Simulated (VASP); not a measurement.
# Zn2SnN2 (P1) in VASP: a series of runs

The runs below take Zn2SnN2 through equation of state, with PBE.

All numbers are computed with VASP 6.6.1; they aren't measurements. Logs are shortened: lines on timing, memory, paths and dates and some standing lists are left out, and cuts for length are marked.

## Step 1: Starting point

The typed cell holds 5 atoms: a = 3.248 Å, b = 3.430 Å, c = 8.110 Å, α = 84.06°, β = 79.07°, γ = 61.83°.

The cell was built by a generator and needn't be a form met in nature.

## Step 2: Equation of state, PBE, 15.64 Å³/atom

Contents of INCAR:

```
SYSTEM = Zn2SnN2
PREC = Accurate
ENCUT = 520
EDIFF = 1E-6
ISMEAR = 0
SIGMA = 0.1
LREAL = .False.
LASPH = .True.
NELM = 100
ALGO = Normal
ISIF = 4
LWAVE = .False.
LCHARG = .False.
GGA = PE
IBRION = 2
NSW = 30
EDIFFG = -0.02
KPAR = 8
```

Contents of KPOINTS:

```
Automatic mesh
0
Gamma
  10 10 4
  0 0 0
```

Contents of POSCAR:

```
Zn2SnN2
1.0
    3.2480330000      0.0000000000      0.0000000000
    1.6192040000      3.0232020000      0.0000000000
    1.5382670000      0.1281630000      7.9618570000
Zn Sn N
2 1 2
Direct
    0.7353320000      0.7959370000      0.3240870000
    0.2797610000      0.4332630000      0.6043930000
    0.9113810000      0.8593330000      0.9336670000
    0.3956680000      0.4359410000      0.3646990000
    0.6778270000      0.4771700000      0.7760220000
```

Potentials or basis: VASP PAW PBE potentials, release 64 (Zn, Sn_d, N).

Started as:

```console
$ cat potpaw_PBE.64/Zn/POTCAR potpaw_PBE.64/Sn_d/POTCAR potpaw_PBE.64/N/POTCAR > POTCAR
$ mpirun -np 8 vasp_std > vasp.out
```

OUTCAR:

```text
SYSTEM = Zn2SnN2
   PREC = Accurate
   ENCUT = 520
   EDIFF = 1E-6
   ISMEAR = 0
   LREAL = .False.
   LASPH = .True.
   NELM = 100
   ISIF = 4
   GGA = PE
   IBRION = 2
   NSW = 30
   EDIFFG = -0.02

 ion  position               nearest neighbor table
   1  0.735  0.796  0.324-   4 1.97   4 1.98   4 1.98   2 2.95   2 2.96   2 2.97   3 3.11
   2  0.280  0.433  0.604-   4 1.91   5 2.12   5 2.13   3 2.94   1 2.95   1 2.96   1 2.97
   3  0.911  0.859  0.934-   5 2.23   5 2.36   5 2.37   2 2.94   1 3.11
   4  0.396  0.436  0.365-   2 1.91   1 1.97   1 1.98   1 1.98
   5  0.678  0.477  0.776-   2 2.12   2 2.13   3 2.23   3 2.36   3 2.37

  Warning from LATTYP: Got some problem with cell dimensions!
  Tried to take original basis but could not verify dimensions!
  LATTYP: Found a triclinic cell.
 ALAT       =     3.4295148238
 B/A-ratio  =     0.9470823621
 C/A-ratio  =     2.4703922835
 COS(alpha) =     0.0095531918
 COS(beta)  =     0.3057349253
 COS(gamma) =     0.4721379213

  Lattice vectors:

 A1 = (   1.6192040000,   3.0232020000,   0.0000000000)
 A2 = (   3.2480330000,   0.0000000000,   0.0000000000)
 A3 = (   0.0809370000,   2.8950390000,  -7.9618570000)

Analysis of symmetry for initial positions (statically):
=====================================================================
 Subroutine PRICEL returns:
 Original cell was already a primitive cell.

 Routine SETGRP: Setting up the symmetry group for a
 triclinic supercell.

 Subroutine GETGRP returns: Found  1 space group operations
 (whereof  1 operations were pure point group operations)
 out of a pool of  2 trial point group operations.

The static configuration has the point symmetry C_1 .

Analysis of symmetry for dynamics (positions and initial velocities):
=====================================================================
 Subroutine PRICEL returns:
 Original cell was already a primitive cell.

 Routine SETGRP: Setting up the symmetry group for a
 triclinic supercell.

 Subroutine GETGRP returns: Found  1 space group operations
 (whereof  1 operations were pure point group operations)
 out of a pool of  2 trial point group operations.

The dynamic configuration has the point symmetry C_1 .

 Subroutine INISYM returns: Found  1 space group operations
 (whereof  1 operations are pure point group operations),
 and found     1 'primitive' translations

----------------------------------------------------------------------------------------

                                     Primitive cell

  volume of cell :      78.1811

  direct lattice vectors                    reciprocal lattice vectors
     3.248033000  0.000000000  0.000000000     0.307878645 -0.164897461 -0.056829180
     1.619204000  3.023202000  0.000000000     0.000000000  0.330775119 -0.005324528
     1.538267000  0.128163000  7.961857000     0.000000000  0.000000000  0.125598840

  length of vectors
     3.248033000  3.429514824  8.110108384     0.353850235  0.330817971  0.125598840

  position of ions in fractional coordinates (direct lattice)
     0.735332000  0.795937000  0.324087000
     0.279761000  0.433263000  0.604393000
     0.911381000  0.859333000  0.933667000
     0.395668000  0.435941000  0.364699000
     0.677827000  0.477170000  0.776022000

  ion indices of the primitive-cell ions
   primitive index   ion index
                 1           1
                 2           2
                 3           3
                 4           4
                 5           5

----------------------------------------------------------------------------------------

 KPOINTS: Automatic mesh

Automatic generation of k-mesh.
 Grid dimensions read from file:
 generate k-points for:   10   10    4

 Generating k-lattice:

  Cartesian coordinates                     Fractional coordinates (reciprocal lattice)
     0.030787865 -0.016489746 -0.005682918     0.100000000  0.000000000  0.000000000
     0.000000000  0.033077512 -0.000532453     0.000000000  0.100000000  0.000000000
     0.000000000  0.000000000  0.031399710     0.000000000  0.000000000  0.250000000

  Length of vectors
     0.035385023  0.033081797  0.031399710

  Shift w.r.t. Gamma in fractional coordinates (k-lattice)
     0.000000000  0.000000000  0.000000000

 Subroutine IBZKPT returns following result:
 ===========================================

 Found    204 irreducible k-points:

 Following reciprocal coordinates:
            Coordinates               Weight
  0.000000  0.000000  0.000000      1.000000
  0.100000  0.000000 -0.000000      2.000000
  0.200000  0.000000 -0.000000      2.000000
  0.300000  0.000000 -0.000000      2.000000
  0.400000  0.000000  0.000000      2.000000
  0.500000  0.000000 -0.000000      1.000000
[... 16 lines left out ...]
 -0.400000  0.200000  0.000000      2.000000
 -0.300000  0.200000  0.000000      2.000000
 [... further k-points ...]
   k-points           NKPTS =    204   k-points in BZ     NKDIM =    204   number of bands    NBANDS=     28
   number of dos      NEDOS =    301   number of ions     NIONS =      5
   total plane-waves  NPLWV =  40320
   dimension x,y,z NGX =    24 NGY =   28 NGZ =   60
   dimension x,y,z NGXF=    48 NGYF=   56 NGZF=  120
   ions per type =               2   1   2
   NGX,Y,Z   is equivalent  to a cutoff of  12.28, 13.57, 12.30 a.u.
   NGXF,Y,Z  is equivalent  to a cutoff of  24.57, 27.15, 24.60 a.u.
 SYSTEM =  Zn2SnN2
   PREC   = accura    normal or accurate (medium, high low for compatibility)
   ISTART =      0    job   : 0-new  1-cont  2-samecut
   ICHARG =      2    charge: 1-file 2-atom 10-const
   ISPIN  =      1    spin polarized calculation?
   LNONCOLLINEAR =      F non collinear calculations
   LSORBIT =      F    spin-orbit coupling
   LASPH  =      T    aspherical Exc in radial PAW
   ENCUT  =  520.0 eV  38.22 Ry    6.18 a.u.   6.04  6.38 15.08*2*pi/ulx,y,z
   NELM   =    100;   NELMIN=  2; NELMDL= -5     # of ELM steps
   EDIFF  = 0.1E-05   stopping-criterion for ELM
   LREAL  =      F    real-space projection
   EDIFFG = -.2E-01   stopping-criterion for IOM
   NSW    =     30    number of steps for IOM
   IBRION =      2    ionic relax: 0-MD 1-quasi-New 2-CG
   NFREE  =      1    steps in history (QN), initial steepest desc. (CG)
   ISIF   =      4    stress and relaxation
   ISYM   =      2    0-nonsym 1-usesym 2-fastsym
   POTIM  = 0.5000    time-step for ionic-motion
   TEBEG  =    0.0;   TEEND  =   0.0 temperature during run
   PSTRESS=    0.0 pullay stress
   NELECT =      48.0000    total number of electrons
   NUPDOWN=      -1.0000    fix difference up-down
   EMIN   =  10.00;   EMAX   =-10.00  energy-range for DOS
   EFERMI =   0.00;   METHOD = LEGACY
   ISMEAR =     0;   SIGMA  =   0.10  broadening in eV -4-tet -1-fermi 0-gaus
   EFERMI_NEDOS =   21; number of points for ismear=-14 and -15
   IALGO  =     38    algorithm
   IMIX   =      4    mixing-type and parameters
     AMIX     =   0.40;   BMIX     =  1.00
     AMIX_MAG =   1.60;   BMIX_MAG =  1.00
  volume/ion in A,a.u.               =      15.64       105.52
  Fermi-wavevector in a.u.,A,eV,Ry     =   1.391408  2.629380 26.341111  1.936017
  Thomas-Fermi vector in A             =   2.515250
   LORBIT       =      0    0 simple, 1 ext, 2 COOP (PROOUT), +10 PAW based schemes
   GGA     = PE    functional components
   LHFCALC =     F    Hartree Fock is set to
   AEXX    =    0.0000 exact exchange contribution
   IVDW    =     0    specifies the selected vdW correction
   LEPSILON=     F    determine dielectric tensor
   LRPA    =     F    only Hartree local field effects (RPA)
 conjugate gradient relaxation of ions
 non-spin polarized calculation
 Gauss-broadening in eV      SIGMA  =   0.10
  energy-cutoff  :      520.00
  volume of cell :       78.18
 maximum number of plane-waves:      2128
   NGX = 13   NGY = 13   NGZ = 31

 number of electron      47.9999994 magnetization

 Free energy of the ion-electron system (eV)
  ---------------------------------------------------
  ext. energy  EPLUGINS =         0.00000000
  ---------------------------------------------------
  free energy    TOTEN  =       -21.49063308 eV

  energy without entropy =      -21.48573827  energy(sigma->0) =      -21.48818568

 E-fermi :   4.5426     XC(G=0): -10.5195

 val. band max:        4.5183324865   @ k =   0.1000   0.1000   0.2500
 cond. band min:       4.5505798243   @ k =   0.1000   0.0000   0.2500
 fundamental gap:      0.0322473378
 Fermi energy:         4.5425780160

 k-point     1 :       0.0000    0.0000    0.0000
  band No.  band energies     occupation
      1     -17.5714      2.00000
      2     -17.4935      2.00000
      3     -17.4539      2.00000
      4     -17.3666      2.00000
      5     -17.3640      2.00000
      6     -11.5205      2.00000
[... 20 lines left out ...]
     27      10.0855      0.00000
     28      10.7254      0.00000

 k-point     2 :       0.1000    0.0000   -0.0000
  band No.  band energies     occupation
      1     -17.5553      2.00000
      2     -17.4995      2.00000
      3     -17.4460      2.00000
      4     -17.3756      2.00000
      5     -17.3676      2.00000
      6     -11.4018      2.00000
[... 20 lines left out ...]
     27       9.7583      0.00000
     28      10.2876      0.00000

 k-point     3 :       0.2000    0.0000   -0.0000
  band No.  band energies     occupation
      1     -17.5404      2.00000
      2     -17.4925      2.00000
      3     -17.4238      2.00000
      4     -17.4006      2.00000
      5     -17.3716      2.00000
      6     -11.0674      2.00000
[... 616 lines left out ...]
      3     -17.4187      2.00000
      4     -17.3989      2.00000
      5     -17.3476      2.00000
      6      -9.8216      2.00000
[... 20 lines left out ...]
     27       7.9399      0.00000
     28       8.5385      0.00000

 k-point    24 :      -0.3000    0.2000    0.0000
  band No.  band energies     occupation
      1     -17.5585      2.00000
      2     -17.4626      2.00000
      3     -17.4220      2.00000
      4     -17.4121      2.00000
      5     -17.3441      2.00000
      6     -10.0272      2.00000
[... 20 lines left out ...]
     27       7.7107      0.00000
     28       8.7859      0.00000

 [... further k-points ...]

------------------------ aborting loop because EDIFF is reached ----------------------------------------

  FORCE on cell =-STRESS in cart. coord.  units (eV):
  Direction    XX          YY          ZZ          XY          YZ          ZX
  --------------------------------------------------------------------------------------
  -------------------------------------------------------------------------------------
  Total        0.0753918      0.0251040      0.0852753      0.0149543      0.0011103      0.0535523
  in kB        1.5450141      0.5144590      1.7475597      0.3064617      0.0227541      1.0974553
  external PRESSURE =       1.2690109 kB  Pullay stress =       0.0000000 kB

 VOLUME and BASIS-vectors are now :
 -----------------------------------------------------------------------------
  energy-cutoff  :      520.00
  volume of cell :       78.18
      direct lattice vectors                 reciprocal lattice vectors
     3.248033000  0.000000000  0.000000000     0.307878645 -0.164897461 -0.056829180
     1.619204000  3.023202000  0.000000000     0.000000000  0.330775119 -0.005324528
     1.538267000  0.128163000  7.961857000     0.000000000  0.000000000  0.125598840

 POSITION                                       TOTAL-FORCE (eV/Angst)
 -----------------------------------------------------------------------------------
      4.17570      2.44781      2.58033        -0.000280      0.002831      0.000426
      2.53993      1.38730      4.81209         0.006100      0.001524     -0.002024
      5.78786      2.71760      7.43372        -0.002279     -0.002771      0.007109
      2.55202      1.36468      2.90368        -0.001459     -0.001958     -0.001550
      4.16797      1.54204      6.17858        -0.002081      0.000373     -0.003961
 -----------------------------------------------------------------------------------
    total drift:                               -0.000950      0.000133      0.000865

  FREE ENERGIE OF THE ION-ELECTRON SYSTEM (eV)
  ---------------------------------------------------
  free  energy   TOTEN  =       -21.4906330772 eV

  energy  without entropy=      -21.4857382737  energy(sigma->0) =      -21.48818568

 reached required accuracy - stopping structural energy minimisation
```

Wall time 77 s (8 MPI ranks of Intel Xeon Platinum 8488C (Sapphire Rapids), shared host); peak memory 0.53 GiB.

What came out:

```yaml
Free_energy: -21.4906 eV
Pressure: 0.1 GPa
Largest_force: 0.008 eV/Å
Band_gap_on_the_k_mesh: none (metal or under the smearing width)
```

## Step 3: Equation of state, PBE, 15.17 Å³/atom (volume scaled by 0.97)

INCAR is that of step 2.

KPOINTS is that of step 2.

Changes to POSCAR since step 2:

```diff
@@ -2,5 +2,5 @@
 1.0
-    3.2480330000      0.0000000000      0.0000000000
-    1.6192040000      3.0232020000      0.0000000000
-    1.5382670000      0.1281630000      7.9618570000
+    3.2152223426      0.0000000000      0.0000000000
+    1.6028472857      2.9926625181      0.0000000000
+    1.5227278871      0.1268683357      7.8814287032
 Zn Sn N
```

Potentials or basis: VASP PAW PBE potentials, release 64 (Zn, Sn_d, N).

Started as:

```console
$ cat potpaw_PBE.64/Zn/POTCAR potpaw_PBE.64/Sn_d/POTCAR potpaw_PBE.64/N/POTCAR > POTCAR
$ mpirun -np 8 vasp_std > vasp.out
```

Wall time 5.3 min (8 MPI ranks of Intel Xeon Platinum 8488C (Sapphire Rapids), shared host); peak memory 0.54 GiB.

It converged, with:

| Property | Result |
| --- | --- |
| Free energy | -21.4755 eV |
| Pressure | 2.0 GPa |
| Largest force | 0.014 eV/Å |
| Band gap on the k mesh | none (metal or under the smearing width) |

## Step 4: Equation of state, PBE, 16.11 Å³/atom (volume scaled by 1.03)

INCAR is that of step 3.

KPOINTS is that of step 3.

Changes to POSCAR since step 3:

```diff
@@ -2,5 +2,5 @@
 1.0
-    3.2152223426      0.0000000000      0.0000000000
-    1.6028472857      2.9926625181      0.0000000000
-    1.5227278871      0.1268683357      7.8814287032
+    3.2801938341      0.0000000000      0.0000000000
+    1.6352367655      3.0531366399      0.0000000000
+    1.5534983569      0.1294320231      8.0406923944
 Zn Sn N
```

Started as:

```console
$ cat potpaw_PBE.64/Zn/POTCAR potpaw_PBE.64/Sn_d/POTCAR potpaw_PBE.64/N/POTCAR > POTCAR
$ mpirun -np 8 vasp_std > vasp.out
```

It took 5.3 min on 8 MPI ranks of Intel Xeon Platinum 8488C (Sapphire Rapids), shared host; peak memory 0.57 GiB.

The run converged. Its results:

| Item | Value |
| --- | --- |
| Free energy | -21.4850 eV |
| Pressure | -0.9 GPa |
| Largest force | 0.015 eV/Å |
| Band gap on the k mesh | none (metal or under the smearing width) |

## Step 5: Equation of state, PBE, 14.70 Å³/atom (volume scaled by 0.94)

INCAR is that of step 4.

KPOINTS is that of step 4.

Changes to POSCAR since step 4:

```diff
@@ -2,5 +2,5 @@
 1.0
-    3.2801938341      0.0000000000      0.0000000000
-    1.6352367655      3.0531366399      0.0000000000
-    1.5534983569      0.1294320231      8.0406923944
+    3.1817280074      0.0000000000      0.0000000000
+    1.5861497456      2.9614866830      0.0000000000
+    1.5068649847      0.1255466945      7.7993245168
 Zn Sn N
```

Started as:

```console
$ cat potpaw_PBE.64/Zn/POTCAR potpaw_PBE.64/Sn_d/POTCAR potpaw_PBE.64/N/POTCAR > POTCAR
$ mpirun -np 8 vasp_std > vasp.out
```

Wall time 3.9 min (8 MPI ranks of Intel Xeon Platinum 8488C (Sapphire Rapids), shared host); peak memory 0.53 GiB.

Results (log left out):

```yaml
Free_energy: -21.4278 eV
Pressure: 4.6 GPa
Largest_force: 0.018 eV/Å
Band_gap_on_the_k_mesh: none (metal or under the smearing width)
```

## Step 6: Equation of state, PBE, 16.57 Å³/atom (volume scaled by 1.06)

INCAR is that of step 5.

KPOINTS is that of step 5.

Changes to POSCAR since step 5:

```diff
@@ -2,5 +2,5 @@
 1.0
-    3.1817280074      0.0000000000      0.0000000000
-    1.5861497456      2.9614866830      0.0000000000
-    1.5068649847      0.1255466945      7.7993245168
+    3.3117360945      0.0000000000      0.0000000000
+    1.6509611605      3.0824955240      0.0000000000
+    1.5684367575      0.1306766382      8.1180114875
 Zn Sn N
```

Potentials or basis: VASP PAW PBE potentials, release 64 (Zn, Sn_d, N).

Started as:

```console
$ cat potpaw_PBE.64/Zn/POTCAR potpaw_PBE.64/Sn_d/POTCAR potpaw_PBE.64/N/POTCAR > POTCAR
$ mpirun -np 8 vasp_std > vasp.out
```

Run time: 7 min. Hardware: 8 MPI ranks of Intel Xeon Platinum 8488C (Sapphire Rapids), shared host; peak memory 0.58 GiB.

It converged, with:

```
Free energy            : -21.4694 eV
Pressure               : -1.2 GPa
Largest force          : 0.011 eV/Å
Band gap on the k mesh : none (metal or under the smearing width)
```
